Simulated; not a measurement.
input.yaml (unnamed code)

```yaml
crystal:
  lattice:
    - [-2.0227532132, 2.0227532132, 2.0227532132]
    - [2.0227532132, -2.0227532132, 2.0227532132]
    - [2.0227532132, 2.0227532132, -2.0227532132]
  atoms:
    - { symbol: "Y", position: [0.0, 0.0, 0.0] }
hamiltonian:
  xc: hse06
  pseudopotentials:
    kind: paw
    paw:
      "Y": "pseudopotentials/Y.paw"
basis:
  ecutwfc: 420
  fft_grid_basis: typed
kpoints:
  mp_grid: { grid: [6, 6, 6], shift: [0, 0, 0] }
magnetization:
  spin_polarized: false
scf:
  occupations: { method: fermi_dirac, width: 0.1 }
```

and its output:

```
Engine: dft, aarch64-unknown-linux-gnu
Pseudopotentials: kind: paw
Pseudopotential: Y, paw, valence charge 11, recommended cutoff 420 eV (normal) 
Functional definition: HSE06
  parameter a = 0.25
  parameter omega = 0.11/bohr
  exchange = pbe_x - a*pbe_x_sr(omega) + a*exact_x_sr(omega)
  correlation = pbe_c
Crystal: 1 atoms, lattice volume = 33.105 Å³
Basis set: ecut = 420 eV, 627 PW (Γ)
Bands: 10, of which v1, the nominal top of the filled ones, is band 6 counted from 1 (5 counted from 0)
Symmetry: 48 space group operations
Space group: Im-3m (ITA 229), of the structure as read, at distance tolerance 3.2e-5 Å
k-points: 16 of 216
Non-local potential: Y, projectors of the file, l = 0: 3, l = 1: 2, l = 2: 2, l = 3: 1
PAW form: soft (Blöchl's): semilocal exchange-correlation on the pseudo side does not see the compensation charge
PAW frozen core: Y, regenerated for the run's functional, and the local potential with it (the file was generated under x = pbe(κ = 0.804, μ = 0.2195149727645171), c = pbe(β = 0.06672455060314922))
PAW one-centre angular grid: Y, 590 points (default); XC on 64 Gauss nodes
Initial density: superposition of atomic densities (neutral atoms: chi_scale 0, normalization atom), corrected by the library's trained network
Initial wavefunctions: pseudopotential atomic-orbital guess
Functional: x = pbe(κ = 0.804, μ = 0.2195149727645171), c = pbe(β = 0.06672455060314922), warm-up for x = pbe(κ = 0.804, μ = 0.2195149727645171) + 0.25 (exact − pbe) at short range (hse, ω = 0.20786987370883472 Å⁻¹), c = pbe(β = 0.06672455060314922); HSE06 as pw.x's `hse` composes it (authors' and Libxc's form: `xc: wpbeh`)
SCF iter   1: F=—  HF=-3848.585277 eV  |F-HF|=—  |Δ(HF+E_count)|=         —  Δρ=1.36e-3  dr2=4.10e-4  ethr=1.77e-3  ⟨swp⟩=5.6  Hψ=613  notcnv=0
SCF iter   2: F=—  HF=-3848.585641 eV  |F-HF|=—  |Δ(HF+E_count)|=   3.64e-4  Δρ=8.20e-4  dr2=1.61e-4  ethr=3.72e-6  ⟨swp⟩=3.1  Hψ=363  notcnv=0
iter 3 solved again at ethr=3.80e-8 eV; its pass at ethr=1.46e-6 eV (dr2=4.19e-6 eV) is discarded
SCF iter   3: F=—  HF=-3848.585778 eV  |F-HF|=—  |Δ(HF+E_count)|=   1.37e-4  Δρ=1.58e-4  dr2=4.25e-6  ethr=3.80e-8  ⟨swp⟩=2.4  Hψ=620  notcnv=0
SCF iter   4: F=—  HF=-3848.585779 eV  |F-HF|=—  |Δ(HF+E_count)|=   6.40e-7  Δρ=6.95e-5  dr2=1.06e-6  ethr=3.80e-8  ⟨swp⟩=3.0  Hψ=335  notcnv=0
SCF iter   5: F=—  HF=-3848.585779 eV  |F-HF|=—  |Δ(HF+E_count)|=   4.52e-8  Δρ=1.44e-5  dr2=4.17e-8  ethr=9.63e-9  ⟨swp⟩=3.0  Hψ=328  notcnv=0
SCF iter   6: F=-3848.585779 eV  HF=-3848.585779 eV  |F-HF|=4.32e-11  |Δ(HF+E_count)|=  5.92e-10  Δρ=1.33e-6  dr2=6.18e-10  ethr=3.79e-10  ⟨swp⟩=3.1  Hψ=345  notcnv=0
SCF 1 converged in 6 iterations: F = -3848.585779 eV  dr2 = 6.18e-10
Initial density: handed on by an earlier stage of this run
Initial wavefunctions: those handed on with the density
Functional: x = pbe(κ = 0.804, μ = 0.2195149727645171) + 0.25 (exact − pbe) at short range (hse, ω = 0.20786987370883472 Å⁻¹), c = pbe(β = 0.06672455060314922); HSE06 as pw.x's `hse` composes it (authors' and Libxc's form: `xc: wpbeh`)
Exchange kernel: α = 0.2500, screened, ω = 0.2079 Å⁻¹, Wigner–Seitz truncation, v(0) = 1045.6701 eV·Å³, q-mesh 6×6×6, nearest image of the exchange supercell L = 21.02 Å, pair-density grid 15×15×15, without the augmentation charges, whose exchange is taken in its separable form by FFT convolution over the k-point mesh (sized by the pseudopotential files, 20×20×20 at the most), smooth part of the exact exchange by density-matrix convolution
Frozen-core exchange: fock
iter 1 solved again at ethr=1.49e-4 eV; its pass at ethr=1.00e-1 eV (dr2=1.64e-2 eV) is discarded
SCF iter   1: F=—  HF=-3850.955998 eV  |F-HF|=—  |Δ(HF+E_count)|=         —  Δρ=5.72e-3  dr2=1.85e-2  ethr=1.49e-4  ⟨swp⟩=3.9  Hψ=708  notcnv=0
SCF iter   2: F=—  HF=-3850.951667 eV  |F-HF|=—  |Δ(HF+E_count)|=   4.33e-3  Δρ=3.76e-3  dr2=9.07e-3  ethr=1.49e-4  ⟨swp⟩=2.0  Hψ=259  notcnv=0
SCF iter   3: F=—  HF=-3850.948586 eV  |F-HF|=—  |Δ(HF+E_count)|=   3.08e-3  Δρ=5.27e-4  dr2=2.49e-3  ethr=6.71e-5  ⟨swp⟩=2.9  Hψ=354  notcnv=0
SCF iter   4: F=—  HF=-3850.960770 eV  |F-HF|=—  |Δ(HF+E_count)|=   1.22e-2  Δρ=1.22e-3  dr2=7.72e-4  ethr=5.51e-7  ⟨swp⟩=4.5  Hψ=415  notcnv=0
SCF iter   5: F=—  HF=-3850.960527 eV  |F-HF|=—  |Δ(HF+E_count)|=   2.43e-4  Δρ=1.43e-4  dr2=1.19e-4  ethr=5.51e-7  ⟨swp⟩=3.8  Hψ=366  notcnv=0
SCF iter   6: F=—  HF=-3850.961078 eV  |F-HF|=—  |Δ(HF+E_count)|=   5.51e-4  Δρ=2.58e-4  dr2=3.12e-5  ethr=8.35e-8  ⟨swp⟩=3.9  Hψ=436  notcnv=0
SCF iter   7: F=-3850.961069 eV  HF=-3850.961069 eV  |F-HF|=1.03e-8  |Δ(HF+E_count)|=   8.71e-6  Δρ=1.91e-5  dr2=7.11e-6  ethr=8.35e-8  ⟨swp⟩=3.1  Hψ=297  notcnv=0
SCF 2 stopped early in 7 iterations: F = -3850.961069 eV  dr2 = 7.11e-6
hybrid outer 1: dexx = +1.545e-2 eV, tail = 1.82e-5 eV
Exchange kernel: α = 0.2500, screened, ω = 0.2079 Å⁻¹, Wigner–Seitz truncation, v(0) = 1045.6701 eV·Å³, q-mesh 6×6×6, nearest image of the exchange supercell L = 21.02 Å, pair-density grid 15×15×15, without the augmentation charges, whose exchange is taken in its separable form by FFT convolution over the k-point mesh (sized by the pseudopotential files, 20×20×20 at the most), smooth part of the exact exchange by density-matrix convolution
Frozen-core exchange: fock
SCF iter   1: F=—  HF=-3850.961068 eV  |F-HF|=—  |Δ(HF+E_count)|=         —  Δρ=8.04e-5  dr2=1.70e-6  ethr=8.29e-7  ⟨swp⟩=3.5  Hψ=401  notcnv=0
iter 2 solved again at ethr=3.00e-10 eV; its pass at ethr=1.10e-8 eV (dr2=3.30e-8 eV) is discarded
SCF iter   2: F=—  HF=-3850.961068 eV  |F-HF|=—  |Δ(HF+E_count)|=   4.91e-7  Δρ=2.43e-5  dr2=2.20e-7  ethr=3.00e-10  ⟨swp⟩=2.6  Hψ=584  notcnv=0
SCF iter   3: F=-3850.961069 eV  HF=-3850.961069 eV  |F-HF|=1.26e-8  |Δ(HF+E_count)|=   9.65e-7  Δρ=1.03e-5  dr2=4.01e-8  ethr=2.92e-10  ⟨swp⟩=3.8  Hψ=382  notcnv=0
SCF 3 converged in 3 iterations: F = -3850.961069 eV  dr2 = 4.01e-8
hybrid outer 2: dexx = +1.329e-6 eV, tail = 8.63e-8 eV, Δε = 3.60e-3 eV (about 2.72e-4 eV left of the loop's levels)
hybrid SCF converged: 2 outer / 10 inner (+6 warm-up), last move |dexx| = 1.33e-6 eV, tail = 8.63e-8 eV
Stability not checked: this state was not tested for a lower state beside it, because the functional holds exact exchange (a hybrid, or Hartree-Fock), whose exchange loop this test does not read (fock_operator; see scf.lower_state_search)
Free energy (F): -3850.961069 eV
Frozen-core exchange: fock
Harris-Foulkes:  -3850.961069 eV  (|F-HF|=1.26e-8)
Internal energy: -3850.896476 eV  (E = F + TS)
E sigma→0 (E₀):  -3850.928772 eV
Entropy (-TS):   -0.064593 eV (-64.593 meV/atom)
Fermi energy:    9.469844 eV
--- Per-component energies (eV) ---
  E_band       = -142.484891
  E_kinetic    = 303.264279
  E_local      = -612.492900  (includes V_loc(G=0)·N_el)
  E_nonlocal   = 49.673074
  E_hartree    = 192.860539
  E_xc         = -138.189975
  E_vxc        = -157.439428  (∫ρ·V_xc dr)
  E_exx        = -26.355410  (= α·E_x^exact, valence–valence)
  E_paw        = -2835.585691  (= ΣΔE_a)
  E_vpaw       = -58.502381  (= ΣTr[D̂ρ^β])
  E_aug_tail   = 0.000003  (compensation charges beyond the density's cutoff)
  E_ewald      = -783.689801
  E_core_change = -0.380595  (= ΣΔE_core)
  E_smearing   = -0.064593  (= −TS)
  E_closure    = -0.000000  (closes the sum)
  Σ components = -3850.961069   (vs F -3850.961069, Δ=-4.55e-13)
--- Band table (eV; the first three rows and the last of 16) ---
  k-point 0: bands = ["-36.8236", "-15.1550", "-15.1550", "-15.1550", "3.7312", "11.7256", "11.7256", "11.7256"]
  k-point 1: bands = ["-36.8056", "-15.3103", "-15.2002", "-15.1562", "4.5113", "11.2111", "11.2467", "12.4305"]
  k-point 2: bands = ["-36.7693", "-15.6033", "-15.2894", "-15.1588", "6.2903", "10.0580", "10.3981", "13.5027"]
  k-point 15: bands = ["-36.7011", "-15.5441", "-15.5441", "-15.5441", "7.6803", "7.6803", "15.2269", "15.2269"]
  guard bands above this table: 2 of the run's 10 bands. The solve was not asked for them (output.publish_guard_bands: true or output.eigenvalues: true publishes all)
```

Command:

```sh
dft run input.yaml --threads 4 --pin off --max-ram 8192MiB --backend cpu --events-out ev --progress --plain --runs-dir out
```

On 4 threads of Arm Neoverse V2 (shared host) this took about 3.3 s of wall time and 9.4 s of CPU time, with 0.89 GiB at the peak.
